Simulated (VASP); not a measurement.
# Al2P3 (P-4m2) in VASP: reference runs

Aim: a first look at Al2P3 with PBE, on the cell as given.

Everything below comes from runs of VASP 6.6.1. Logs are shortened: lines on timing, memory, paths and dates and some standing lists are left out, and cuts for length are marked.

### 1 Starting point

The structure is tetragonal, space group P-4m2 (No. 115). The conventional cell has a = 3.488 Å, b = 3.488 Å, c = 6.463 Å, α = 90.00°, β = 90.00°, γ = 90.00°. Al (site symmetry 2mm) has 7 P at 2.40 to 2.57 Å as nearest neighbours. Around P (site symmetry -4m2) lie 4 Al at 2.40 Å. P (site symmetry 2mm) is surrounded by 5 Al at 2.43 to 2.57 Å.

The cell was built by a generator and needn't be a form met in nature.

### 2 Single point, PBE

The input, INCAR:

```
SYSTEM = Al2P3
ALGO = Normal ; EDIFF = 1E-7
ENCUT = 520 ; GGA = PE
ISIF = 2 ; ISMEAR = -1
LASPH = .True. ; LCHARG = .False.
LREAL = .False. ; LWAVE = .False.
NBANDS = 18 ; NELM = 80
PREC = Accurate ; SIGMA = 0.05
```

The input, KPOINTS:

```
k-points
0
Gamma
  8 8 4
  0 0 0
```

The input, POSCAR:

```
Al2P3
1.0
    3.4877536800      0.0000000000      0.0000000000
    0.0000000000      3.4877536800      0.0000000000
    0.0000000000      0.0000000000      6.4630497400
Al P
2 3
Direct
    0.5000000000      0.0000000000      0.2560060200
    0.0000000000      0.5000000000      0.7439939800
    0.0000000000      0.0000000000      0.0000000000
    0.5000000000      0.0000000000      0.6316150300
    0.0000000000      0.5000000000      0.3683849700
```

Potentials or basis: VASP PAW PBE potentials, release 64 (Al, P).

Command:

```
cat potpaw_PBE.64/Al/POTCAR potpaw_PBE.64/P/POTCAR > POTCAR
mpirun -np 1 vasp_std > vasp.out
```

OUTCAR:

```text
SYSTEM = Al2P3
   EDIFF = 1E-7
   ENCUT = 520
   GGA = PE
   ISIF = 2
   ISMEAR = -1
   LASPH = .True.
   LREAL = .False.
   NELM = 80
   PREC = Accurate

 ion  position               nearest neighbor table
   1  0.500  0.000  0.256-   3 2.40   3 2.40   4 2.43   5 2.57   5 2.57   5 2.57   5 2.57
   2  0.000  0.500  0.744-   3 2.40   3 2.40   5 2.43   4 2.57   4 2.57   4 2.57   4 2.57
   3  0.000  0.000  0.000-   1 2.40   2 2.40   2 2.40   1 2.40   4 2.95   5 2.95   5 2.95   4 2.95

   4  0.500  0.000  0.632-   1 2.43   2 2.57   2 2.57   2 2.57   2 2.57   3 2.95   3 2.95
   5  0.000  0.500  0.368-   2 2.43   1 2.57   1 2.57   1 2.57   1 2.57   3 2.95   3 2.95

  LATTYP: Found a simple tetragonal cell.
 ALAT       =     3.4877536800
 C/A-ratio  =     1.8530694347

  Lattice vectors:

 A1 = (   3.4877536800,   0.0000000000,   0.0000000000)
 A2 = (   0.0000000000,   3.4877536800,   0.0000000000)
 A3 = (   0.0000000000,   0.0000000000,   6.4630497400)

Analysis of symmetry for initial positions (statically):
=====================================================================
 Subroutine PRICEL returns:
 Original cell was already a primitive cell.

 Routine SETGRP: Setting up the symmetry group for a
 simple tetragonal supercell.

 Subroutine GETGRP returns: Found  8 space group operations
 (whereof  8 operations were pure point group operations)
 out of a pool of 16 trial point group operations.

The static configuration has the point symmetry D_2d.

Analysis of symmetry for dynamics (positions and initial velocities):
=====================================================================
 Subroutine PRICEL returns:
 Original cell was already a primitive cell.

 Routine SETGRP: Setting up the symmetry group for a
 simple tetragonal supercell.

 Subroutine GETGRP returns: Found  8 space group operations
 (whereof  8 operations were pure point group operations)
 out of a pool of 16 trial point group operations.

The dynamic configuration has the point symmetry D_2d.

 Subroutine INISYM returns: Found  8 space group operations
 (whereof  8 operations are pure point group operations),
 and found     1 'primitive' translations

----------------------------------------------------------------------------------------

                                     Primitive cell

  volume of cell :      78.6193

  direct lattice vectors                    reciprocal lattice vectors
     3.487753680  0.000000000  0.000000000     0.286717495  0.000000000  0.000000000
     0.000000000  3.487753680  0.000000000     0.000000000  0.286717495  0.000000000
     0.000000000  0.000000000  6.463049740     0.000000000  0.000000000  0.154725716

  length of vectors
     3.487753680  3.487753680  6.463049740     0.286717495  0.286717495  0.154725716

  position of ions in fractional coordinates (direct lattice)
     0.500000000  0.000000000  0.256006020
     0.000000000  0.500000000  0.743993980
     0.000000000  0.000000000  0.000000000
     0.500000000  0.000000000  0.631615030
     0.000000000  0.500000000  0.368384970

  ion indices of the primitive-cell ions
   primitive index   ion index
                 1           1
                 2           2
                 3           3
                 4           4
                 5           5

----------------------------------------------------------------------------------------

 KPOINTS: k-points

Automatic generation of k-mesh.
 Grid dimensions read from file:
 generate k-points for:    8    8    4

 Generating k-lattice:

  Cartesian coordinates                     Fractional coordinates (reciprocal lattice)
     0.035839687  0.000000000  0.000000000     0.125000000  0.000000000  0.000000000
     0.000000000  0.035839687  0.000000000     0.000000000  0.125000000  0.000000000
     0.000000000  0.000000000  0.038681429     0.000000000  0.000000000  0.250000000

  Length of vectors
     0.035839687  0.035839687  0.038681429

  Shift w.r.t. Gamma in fractional coordinates (k-lattice)
     0.000000000  0.000000000  0.000000000

 Subroutine IBZKPT returns following result:
 ===========================================

 Found     45 irreducible k-points:

 Following reciprocal coordinates:
            Coordinates               Weight
  0.000000  0.000000  0.000000      1.000000
  0.125000  0.000000  0.000000      4.000000
  0.250000  0.000000  0.000000      4.000000
  0.375000  0.000000  0.000000      4.000000
  0.500000  0.000000  0.000000      2.000000
  0.125000  0.125000  0.000000      4.000000
[... 16 lines left out ...]
  0.375000  0.125000  0.250000     16.000000
  0.500000  0.125000  0.250000      8.000000
 [... further k-points ...]
   k-points           NKPTS =     45   k-points in BZ     NKDIM =     45   number of bands    NBANDS=     18
   number of dos      NEDOS =    301   number of ions     NIONS =      5
   total plane-waves  NPLWV =  37632
   dimension x,y,z NGX =    28 NGY =   28 NGZ =   48
   dimension x,y,z NGXF=    56 NGYF=   56 NGZF=   96
   ions per type =               2   3
   NGX,Y,Z   is equivalent  to a cutoff of  13.35, 13.35, 12.35 a.u.
   NGXF,Y,Z  is equivalent  to a cutoff of  26.69, 26.69, 24.69 a.u.
 SYSTEM =  Al2P3
   PREC   = accura    normal or accurate (medium, high low for compatibility)
   ISTART =      0    job   : 0-new  1-cont  2-samecut
   ICHARG =      2    charge: 1-file 2-atom 10-const
   ISPIN  =      1    spin polarized calculation?
   LNONCOLLINEAR =      F non collinear calculations
   LSORBIT =      F    spin-orbit coupling
   LASPH  =      T    aspherical Exc in radial PAW
   ENCUT  =  520.0 eV  38.22 Ry    6.18 a.u.   6.48  6.48 12.02*2*pi/ulx,y,z
   NELM   =     80;   NELMIN=  2; NELMDL= -5     # of ELM steps
   EDIFF  = 0.1E-06   stopping-criterion for ELM
   LREAL  =      F    real-space projection
   EDIFFG = 0.1E-05   stopping-criterion for IOM
   NSW    =      0    number of steps for IOM
   IBRION =     -1    ionic relax: 0-MD 1-quasi-New 2-CG
   NFREE  =      0    steps in history (QN), initial steepest desc. (CG)
   ISIF   =      2    stress and relaxation
   ISYM   =      2    0-nonsym 1-usesym 2-fastsym
   POTIM  = 0.5000    time-step for ionic-motion
   TEBEG  =    0.0;   TEEND  =   0.0 temperature during run
   PSTRESS=    0.0 pullay stress
   NELECT =      21.0000    total number of electrons
   NUPDOWN=      -1.0000    fix difference up-down
   EMIN   =  10.00;   EMAX   =-10.00  energy-range for DOS
   EFERMI =   0.00;   METHOD = LEGACY
   ISMEAR =    -1;   SIGMA  =   0.05  broadening in eV -4-tet -1-fermi 0-gaus
   EFERMI_NEDOS =   21; number of points for ismear=-14 and -15
   IALGO  =     38    algorithm
   IMIX   =      4    mixing-type and parameters
     AMIX     =   0.40;   BMIX     =  1.00
     AMIX_MAG =   1.60;   BMIX_MAG =  1.00
  volume/ion in A,a.u.               =      15.72       106.11
  Fermi-wavevector in a.u.,A,eV,Ry     =   1.054318  1.992372 15.124047  1.111586
  Thomas-Fermi vector in A             =   2.189473
   LORBIT       =      0    0 simple, 1 ext, 2 COOP (PROOUT), +10 PAW based schemes
   GGA     = PE    functional components
   LHFCALC =     F    Hartree Fock is set to
   AEXX    =    0.0000 exact exchange contribution
   IVDW    =     0    specifies the selected vdW correction
   LEPSILON=     F    determine dielectric tensor
   LRPA    =     F    only Hartree local field effects (RPA)
 non-spin polarized calculation
  energy-cutoff  :      520.00
  volume of cell :       78.62
 maximum number of plane-waves:      2136
 NGX is ok and might be reduce to    28
   NGX = 13   NGY = 13   NGZ = 25

 number of electron      20.9999999 magnetization

 Free energy of the ion-electron system (eV)
  ---------------------------------------------------
  ext. energy  EPLUGINS =         0.00000000
  ---------------------------------------------------
  free energy    TOTEN  =       -23.27200253 eV

  energy without entropy =      -23.25557526  energy(sigma->0) =      -23.26378889

 E-fermi :   8.1748     XC(G=0): -10.6149

 val. band max:        8.1299990491   @ k =   0.2500   0.0000   0.0000
 cond. band min:       8.1878561737   @ k =   0.1250   0.0000   0.5000
 fundamental gap:      0.0578571246
 Fermi energy:         8.1748130822

 k-point     1 :       0.0000    0.0000    0.0000
  band No.  band energies     occupation
      1      -6.1041      2.00000
      2      -2.9513      2.00000
      3      -2.7128      2.00000
      4       3.9773      2.00000
      5       4.9563      2.00000
      6       4.9563      2.00000
[... 10 lines left out ...]
     17      13.7666      0.00000
     18      15.4518      0.00000

 k-point     2 :       0.1250    0.0000    0.0000
  band No.  band energies     occupation
      1      -5.9384      2.00000
      2      -2.8351      2.00000
      3      -2.5834      2.00000
      4       2.7480      2.00000
      5       5.1030      2.00000
      6       5.2445      2.00000
[... 10 lines left out ...]
     17      14.0928      0.00000
     18      14.3551      0.00000

 k-point     3 :       0.2500    0.0000    0.0000
  band No.  band energies     occupation
      1      -5.4512      2.00000
      2      -2.5651      2.00000
      3      -2.2455      2.00000
      4       1.1409      2.00000
      5       4.0302      2.00000
      6       4.3652      2.00000
[... 10 lines left out ...]
     17      13.5877      0.00000
     18      14.1914      0.00000

 k-point     4 :       0.3750    0.0000    0.0000
  band No.  band energies     occupation
      1      -4.6916      2.00000
      2      -2.6152      2.00000
      3      -1.8321      2.00000
      4       0.3581      2.00000
      5       2.4211      2.00000
      6       3.0952      2.00000
[... 375 lines left out ...]
      4       1.5636      2.00000
      5       3.1931      2.00000
      6       4.1158      2.00000
[... 10 lines left out ...]
     17      13.7669      0.00000
     18      14.2538      0.00000

 k-point    23 :       0.3750    0.1250    0.2500
  band No.  band energies     occupation
      1      -4.3622      2.00000
      2      -2.9960      2.00000
      3      -1.6136      2.00000
      4       1.0984      2.00000
      5       1.9642      2.00000
      6       4.3245      2.00000
[... 10 lines left out ...]
     17      13.7166      0.00000
     18      14.5829      0.00000

 k-point    24 :       0.5000    0.1250    0.2500
  band No.  band energies     occupation
      1      -3.7310      2.00000
      2      -2.9537      2.00000
      3      -2.0637      2.00000
      4       0.9395      2.00000
      5       1.6955      2.00000
      6       3.7597      2.00000
[... 10 lines left out ...]
     17      13.7617      0.00000
     18      14.3180      0.00000

 [... further k-points ...]

------------------------ aborting loop because EDIFF is reached ----------------------------------------

  FORCE on cell =-STRESS in cart. coord.  units (eV):
  Direction    XX          YY          ZZ          XY          YZ          ZX
  --------------------------------------------------------------------------------------
  -------------------------------------------------------------------------------------
  Total        3.4915713      3.4915713      4.0996084      0.0000000      0.0000000      0.0000000
  in kB       71.1545024     71.1545024     83.5456507      0.0000000      0.0000000      0.0000000
  external PRESSURE =      75.2848852 kB  Pullay stress =       0.0000000 kB

 VOLUME and BASIS-vectors are now :
 -----------------------------------------------------------------------------
  energy-cutoff  :      520.00
  volume of cell :       78.62
      direct lattice vectors                 reciprocal lattice vectors
     3.487753680  0.000000000  0.000000000     0.286717495  0.000000000  0.000000000
     0.000000000  3.487753680  0.000000000     0.000000000  0.286717495  0.000000000
     0.000000000  0.000000000  6.463049740     0.000000000  0.000000000  0.154725716

 POSITION                                       TOTAL-FORCE (eV/Angst)
 -----------------------------------------------------------------------------------
      1.74388      0.00000      1.65458        -0.000000     -0.000000      0.116277
      0.00000      1.74388      4.80847         0.000000     -0.000000     -0.116277
      0.00000      0.00000      0.00000        -0.000000     -0.000000     -0.000000
      1.74388      0.00000      4.08216        -0.000000     -0.000000      0.449164
      0.00000      1.74388      2.38089        -0.000000      0.000000     -0.449164
 -----------------------------------------------------------------------------------
    total drift:                               -0.000000     -0.000000     -0.000000

  FREE ENERGIE OF THE ION-ELECTRON SYSTEM (eV)
  ---------------------------------------------------
  free  energy   TOTEN  =       -23.2720025309 eV

  energy  without entropy=      -23.2555752580  energy(sigma->0) =      -23.26378889
```

It took 29 s on 1 thread of AMD EPYC 9R45 (Zen 5), shared host; peak memory 0.17 GiB.

What came out:

- Free energy: -23.2720 eV
- Pressure: 7.5 GPa
- Largest force: 0.449 eV/Å
- Band gap on the k mesh: none (metal or under the smearing width)

Forces on the atoms (eV/Å):
```
Al   0.000  0.000  0.116
Al   0.000  0.000 -0.116
P    0.000  0.000  0.000
P    0.000  0.000  0.449
P    0.000  0.000 -0.449
```

Stress tensor (GPa, compression positive):
```
7.12 0.00 0.00
0.00 7.12 0.00
0.00 0.00 8.35
```
